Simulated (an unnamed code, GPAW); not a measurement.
TeMoO: PBE in single-zeta orbitals, run from Python

These are simulated results from GPAW 26.7.0, not measurements. The cell was built from a prototype and was relaxed with r2SCAN in plane waves (unnamed code). It may be hypothetical. It is a single sheet, repeated along a and b, with vacuum along c. All runs are without spin polarisation.

In-plane lattice: a = 3.229 Å, b = 3.229 Å, γ = 120.0°; thickness between the outer nuclei 2.91 Å. Mo is surrounded by 3 O at 2.07 Å and 3 Te at 2.74 Å; O is surrounded by 3 Mo at 2.07 Å; Te is surrounded by 3 Mo at 2.74 Å and 6 Te at 3.23 Å.

The basis is minimal: single zeta, one radial function for each shell that the log's basis lists. It describes the filled bands fairly and the empty ones poorly.

Input script:

```python
import json
from ase import Atoms
from gpaw import GPAW, PW, FermiDirac

atoms = Atoms(['Mo', 'O', 'Te'],
              cell=[[3.22879049, 0.0, 0.0], [-1.61439525, 2.79621459, 0.0], [0.0, 0.0, 29.97315913]],
              scaled_positions=[[0.0, 0.0, 0.312531668], [0.333333333, 0.666666667, 0.342667177], [0.666666667, 0.333333333, 0.245607102]],
              pbc=True)
calc = GPAW(mode='lcao', basis='sz(dzp)', h=0.2, xc='PBE', kpts={'size': (6, 6, 1), 'gamma': True},
            occupations=FermiDirac(0.02), maxiter=100, legacy_gpaw=True, txt='gpaw.txt')
atoms.calc = calc
res = {'energy': atoms.get_potential_energy(force_consistent=True)}
res['electrons'] = calc.get_number_of_electrons()
res['k'] = calc.get_ibz_k_points().tolist()
res['levels'] = [calc.get_eigenvalues(kpt=i).tolist() for i in range(len(res['k']))]
points = [[0.0, 0.0, 0.0], [0.5, 0.0, 0.0], [0.333333, 0.333333, 0.0]]
bands = calc.fixed_density(kpts=points, symmetry='off', txt='bands.txt')
res['points'] = [bands.get_eigenvalues(kpt=i).tolist() for i in range(len(points))]
json.dump(res, open('results.json', 'w'))
print('free energy (eV):', round(res['energy'], 5))
```

Command: `python run.py`.

The log gpaw.txt, trimmed of paths, versions and times, then the last line on the terminal. An iter line gives the energy in eV and the logarithms of the changes of orbitals (plane waves alone) and density (c: converged):

```
___ ___ ___ _ _ _
 |   |   |_  | | | |

 | | | | | . | | | |

 |__ |  _|___|_____|  26.7.0
 |___|_|

Input parameters:
  basis: sz(dzp)
  h: 0.2
  kpts: {gamma: True,
         size: (6, 6, 1)}
  maxiter: 100
  mode: lcao
  occupations: {fixmagmom: False,
                name: fermi-dirac,
                width: 0.02}
  xc: PBE

System changes: positions, numbers, cell, pbc, initial_charges, initial_magmoms

Initialize ...

species:
  Mo:
    name:    Molybdenum
    Z:       42.0
    valence: 14
    core:    28
    charge:  0.0  # [|e|]
    compensation charges:
      type: gauss
      rc: 0.38  # [Å]
      lmax: 2
    cutoffs:
      filter: 2.16  # [Å]
      core: 1.42  # [Å]
    projectors
    | kind |    occ | energy [eV] | rcut [Å] |

    |------|--------|-------------|----------|

    |   4s |  2.000 |     -64.307 |    1.238 |

    |   5s |  1.000 |      -4.084 |    1.238 |

    |   4p |  6.000 |     -38.491 |    1.296 |

    |   5p |  0.000 |      -1.044 |    1.296 |

    |   4d |  5.000 |      -3.754 |    1.296 |

    |    d |        |      23.458 |    1.296 |

    LCAO basis set for Mo:
      Name: sz(dzp)
      Number of radial functions: 5
      Number of spherical harmonics: 13
        l=0, rc=3.5469 Bohr: 4s-sz confined orbital
        l=0, rc=10.0469 Bohr: 5s-sz confined orbital
        l=1, rc=4.0781 Bohr: 4p-sz confined orbital
        l=1, rc=14.0938 Bohr: 5p-sz confined orbital
        l=2, rc=7.2031 Bohr: 4d-sz confined orbital
      Number of RI-basis functions 0

  O:
    name:    Oxygen
    Z:       8.0
    valence: 6
    core:    2
    charge:  0.0  # [|e|]
    compensation charges:
      type: gauss
      rc: 0.21  # [Å]
      lmax: 2
    cutoffs:
      filter: 1.17  # [Å]
      core: 0.83  # [Å]
    projectors
    | kind |    occ | energy [eV] | rcut [Å] |

    |------|--------|-------------|----------|

    |   2s |  2.000 |     -23.961 |    0.688 |

    |   2p |  4.000 |      -9.029 |    0.598 |

    |    s |        |       3.251 |    0.688 |

    |    p |        |      18.182 |    0.598 |

    |    d |        |       0.000 |    0.619 |

    LCAO basis set for O:
      Name: sz(dzp)
      Number of radial functions: 2
      Number of spherical harmonics: 4
        l=0, rc=4.3438 Bohr: 2s-sz confined orbital
        l=1, rc=5.3906 Bohr: 2p-sz confined orbital
      Number of RI-basis functions 0

  Te:
    name:    Tellurium
    Z:       52.0
    valence: 6
    core:    46
    charge:  0.0  # [|e|]
    compensation charges:
      type: gauss
      rc: 0.36  # [Å]
      lmax: 2
    cutoffs:
      filter: 2.09  # [Å]
      core: 3.17  # [Å]
    projectors
    | kind |    occ | energy [eV] | rcut [Å] |

    |------|--------|-------------|----------|

    |   5s |  2.000 |     -15.089 |    1.180 |

    |   5p |  4.000 |      -5.955 |    1.196 |

    |    s |        |      12.123 |    1.180 |

    |    p |        |      21.256 |    1.196 |

    |    d |        |       0.000 |    1.238 |

    LCAO basis set for Te:
      Name: sz(dzp)
      Number of radial functions: 2
      Number of spherical harmonics: 4
        l=0, rc=6.2500 Bohr: 5s-sz confined orbital
        l=1, rc=8.0156 Bohr: 5p-sz confined orbital
      Number of RI-basis functions 0

Reference energy: -296965.608366  # eV

Spin-paired calculation

Convergence criteria:
 Maximum [total energy] change in last 3 cyles: 0.0005 eV / valence electron
 Maximum integral of absolute [dens]ity change: 0.0001 electrons / valence electron
 Maximum integral of absolute [eigenst]ate change: 4e-08 eV^2 / valence electron
 Maximum number of scf [iter]ations: 100
 (Square brackets indicate name in SCF output, whereas a 'c' in
 the SCF output indicates the quantity has converged.)

Symmetries present (total): 2

  ( 1  1  0)  ( 1  0  0)
  ( 0 -1  0)  ( 0  1  0)
  ( 0  0  1)  ( 0  0  1)

36 k-points: 6 x 6 x 1 Monkhorst-Pack grid + [1/12,1/12,0.000000]
13 k-points in the irreducible part of the Brillouin zone
       k-points in crystal coordinates                weights
   0:     0.00000000    0.00000000    0.00000000          1/36
   1:     0.16666667   -0.33333333    0.00000000          2/36
   2:     0.16666667   -0.16666667    0.00000000          4/36
   3:     0.16666667    0.00000000    0.00000000          2/36
   4:     0.33333333   -0.33333333    0.00000000          4/36
   5:     0.33333333   -0.16666667    0.00000000          4/36
   6:     0.33333333    0.00000000    0.00000000          2/36
   7:     0.33333333    0.33333333    0.00000000          2/36
   8:     0.33333333    0.50000000    0.00000000          4/36
   9:     0.50000000    0.00000000    0.00000000          1/36
          ...
  12:     0.50000000    0.50000000    0.00000000          2/36

Wave functions: LCAO
  Diagonalizer: Serial LAPACK
  Atomic Correction: dense with blas
  Data-type: complex

Occupation numbers: Fermi-Dirac:
  width: 0.0200  # eV

Eigensolver
   LCAO using direct dense diagonalizer

Densities:
  Coarse grid: 12*12*148 grid
  Fine grid: 24*24*296 grid
  Total Charge: 0.000000

Density mixing:
  Method: separate
  Backend: msr1
  Linear mixing parameter: 0.05
  old densities: 10
  Width of damping distribution: 1.1
  Damping of long wavelength oscillations: 20

Hamiltonian:
  XC and Coulomb potentials evaluated on a 24*24*296 grid
  Using the PBE Exchange-Correlation functional
  Interpolation: tri-quintic (5. degree polynomial)
  Poisson solver: FastPoissonSolver using
    Stencil: 8*3+1=25 point O(h^6) finite-difference Laplacian
    FFT axes: [np.int64(0), np.int64(1), np.int64(2)]
    FST axes: []

XC parameters: PBE with 2 nearest neighbor stencil

Total number of cores used: 1

Number of atoms: 3
Number of atomic orbitals: 21
Number of bands in calculation: 20
Number of valence electrons: 26
Bands to converge: occupied
Positions:
   0 Mo     0.000000    0.000000    9.367561    ( 0.0000,  0.0000,  0.0000)
   1 O     -0.000000    1.864143   10.270818    ( 0.0000,  0.0000,  0.0000)
   2 Te     1.614395    0.932072    7.361621    ( 0.0000,  0.0000,  0.0000)

Unit cell:
           periodic     x           y           z      points  spacing
  1. axis:    yes    3.228790    0.000000    0.000000    12     0.2330
  2. axis:    yes   -1.614395    2.796215    0.000000    12     0.2330
  3. axis:    yes    0.000000    0.000000   29.973159   148     0.2025

  Lengths:   3.228790   3.228790  29.973159
  Angles:   90.000000  90.000000 120.000000

Effective grid spacing dv^(1/3) = 0.2333

iter:   1   -20.566150        c
iter:   2   -19.353236        c -1.12
iter:   3   -17.898321        c -1.21
iter:   4   -17.729044        c -1.39
iter:   5   -18.211873        c -1.62
iter:   6   -17.625745        c -1.46
iter:   7   -17.625631        c -2.62
iter:   8   -17.624598c       c -2.67
iter:   9   -17.624572c       c -3.39
iter:  10   -17.624560c       c -3.68
iter:  11   -17.624559c       c -4.43c

Converged after 11 iterations.

Energy contributions relative to reference atoms: (reference = -296965.608366)

Kinetic:        +19.621246
Potential:      -21.032777
External:        +0.000000
XC:             -17.108344
Entropy (-ST):   -0.001852
Local:           +0.896242
SIC:             +0.000000
--------------------------
Free energy:    -17.625486
Extrapolated:   -17.624559

Showing only first 2 kpts
 Kpt  Band  Eigenvalues  Occupancy
  0    11     -3.05972    2.00000
  0    12     -1.67422    0.00000
  0    13     -1.20733    0.00000
  0    14     -1.19174    0.00000

  1    11     -4.64661    2.00000
  1    12     -2.70188    2.00000
  1    13     -1.97722    0.00120
  1    14     -0.83047    0.00000

Fermi level: -2.12555

No gap
No difference between direct/indirect transitions

free energy (eV): -17.62549
```

The gap in the log is over the mesh alone; results.json adds the listed points. PBE in single-zeta orbitals gives no gap (an overlap of 0.45 eV at the points read). On the same cell, plane-wave PBE (unnamed code, 12×12×1 k points and the special points) gives no gap (an overlap of 0.21 eV at the points read) and r2SCAN no gap (an overlap of 0.21 eV at the points read); on shared hosts these took about 15 and 39 core-seconds on the 3-atom cell. Spin-orbit coupling, left out in all these runs, can cut or reorder the gap by tenths of an eV, up to about 1 eV with Pb or Bi.

Spin-orbit coupling is left out, which matters wherever the heavy atoms make up the band edges.
